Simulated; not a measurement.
## Ge, a cell with some sites substituted

```
CELL_PARAMETERS angstrom
1.63032 2.90358 0.00064
-1.66825 2.92548 -0.03945
0.06495 -0.03629 5.48442
ATOMIC_POSITIONS crystal
Ge 0.07690 0.94443 0.00573
Ge 0.27399 0.39278 0.24494
Ge 0.34281 0.32322 0.71606
```

Single point with r2SCAN, no spin polarisation. Cutoff 500 eV, PAW datasets, 6×6×4 Γ-centred k mesh, methfessel-paxton filling (width 0.1463 eV).

(1) Where is the largest force?

(2) What do density and ELF say about some of the short contacts?

(3) What does the stress say?

(4) Metal or insulator?

Origin: a cell with some sites substituted, so it need not be a known compound. Caveats: the k mesh is coarse if the cell is a metal; atoms or cell far from equilibrium.

Results:

(1) The largest is on Ge2: 4.99 eV/Å, components (2.76, -1.27, 3.96). It makes 163° with the line to a nearest neighbour, Ge1 at 2.11 Å, pointing away from it.

(2) Ge–Ge at 2.11 Å: least valence density 0.80 e/Å³ and ELF 0.66 there. These are pseudo-fields; inside the PAW spheres they differ from the all-electron ones.

(3) The pressure is 28.7 GPa (compression positive), so with the atoms held at these fractions the cell would first expand; the forces are large, so a full relaxation may end otherwise. The principal stresses 14.8, 24.4, 47.1 GPa differ, so its shape would change too.

(4) It is a metal, with about 1.3 states/eV a cell as the mean within 0.25 eV of the Fermi level, mostly Ge p (78 %) and Ge s (19 %).

Cost: the run behind this (3 atoms in its input) took 31 s on 2 threads (processor not recorded). The program was a development build.
